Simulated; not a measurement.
The calculation used DFT PBE, scalar-relativistic, plane waves, PAW. All cells share a 420 eV cutoff and Γ-centred k meshes spaced at most about 0.3 Å⁻¹ (about 0.25 or finer for metals, 2π included). No spin polarisation in the final relaxations.

Temperature and zero-point effects are left out.

Two forms of Hf2TiN3 were relaxed alike.

A.

```yaml
crystal:
  lattice:
    - [3.16399, 0.00000, 0.00000]
    - [-1.58199, 2.74009, 0.00000]
    - [0.00000, 0.00000, 7.67369]
  atoms:
    - { symbol: Hf, position: [0.66667, 0.33333, 0.82424] }
    - { symbol: Hf, position: [0.33333, 0.66667, 0.17576] }
    - { symbol: Ti, position: [0.00000, 0.00000, 0.50000] }
    - { symbol: N, position: [0.00000, 0.00000, 0.00000] }
    - { symbol: N, position: [0.66667, 0.33333, 0.34226] }
    - { symbol: N, position: [0.33333, 0.66667, 0.65774] }
```

B.

```yaml
crystal:
  lattice:
    - [3.09538, 0.00000, 0.00000]
    - [-1.54769, 2.68067, 0.00000]
    - [0.00000, 0.00000, 16.05020]
  atoms:
    - { symbol: Hf, position: [0.66667, 0.33333, 0.08607] }
    - { symbol: Hf, position: [0.66667, 0.33333, 0.41393] }
    - { symbol: Hf, position: [0.33333, 0.66667, 0.91393] }
    - { symbol: Hf, position: [0.33333, 0.66667, 0.58607] }
    - { symbol: Ti, position: [0.66667, 0.33333, 0.75000] }
    - { symbol: Ti, position: [0.33333, 0.66667, 0.25000] }
    - { symbol: N, position: [0.00000, 0.00000, 0.82924] }
    - { symbol: N, position: [0.00000, 0.00000, 0.17076] }
    - { symbol: N, position: [0.00000, 0.00000, 0.50000] }
    - { symbol: N, position: [0.00000, 0.00000, 0.00000] }
    - { symbol: N, position: [0.00000, 0.00000, 0.32924] }
    - { symbol: N, position: [0.00000, 0.00000, 0.67076] }
```

Task: Which is lower in energy, and by how much?

Result: A is lower, by 71 meV/atom. A has Hf and Ti ordered on rock salt sites, space group P-3m1 (No. 164), 11.1 Å³/atom and no gap on its mesh; B has space group P6_3/mmc (No. 194), 11.1 Å³/atom and no gap. In A, Hf is surrounded by 6 N at 2.23–2.27 Å, 3 Ti at 3.09 Å and 9 Hf at 3.16–3.26 Å; Ti has 6 N at 2.19 Å and 6 Hf at 3.09 Å; N on a site of symmetry -3m has 6 Hf at 2.27 Å; 1 more site not described. In B, Hf is surrounded by 6 N at 2.25–2.26 Å, 6 Hf at 3.10 Å and 3 Ti at 3.18 Å; Ti has 6 N at 2.19 Å, 6 Ti at 3.10 Å and 6 Hf at 3.18 Å; N on a site of symmetry 3m is surrounded by 3 Ti at 2.19 Å and 3 Hf at 2.25 Å; 1 more site not described. Both come from invented guesses.

Spin–orbit coupling, which can matter for Hf, is left out. Cells relaxed within their symmetry can be saddle points.

Cost: of two of the runs behind this (PBE cell relaxation; inputs of 6 to 12 atoms), the shorter took 2.2 min of wall time and the longer 3.8 min, on one thread of Intel Xeon at 2.7 GHz. Launch command: `dft run input.yaml --threads 1 --pin off --max-ram 2560MiB --backend cpu --events-out ev --progress --plain --runs-dir out`. The hosts were shared, so the times are rough. The program was a development build.
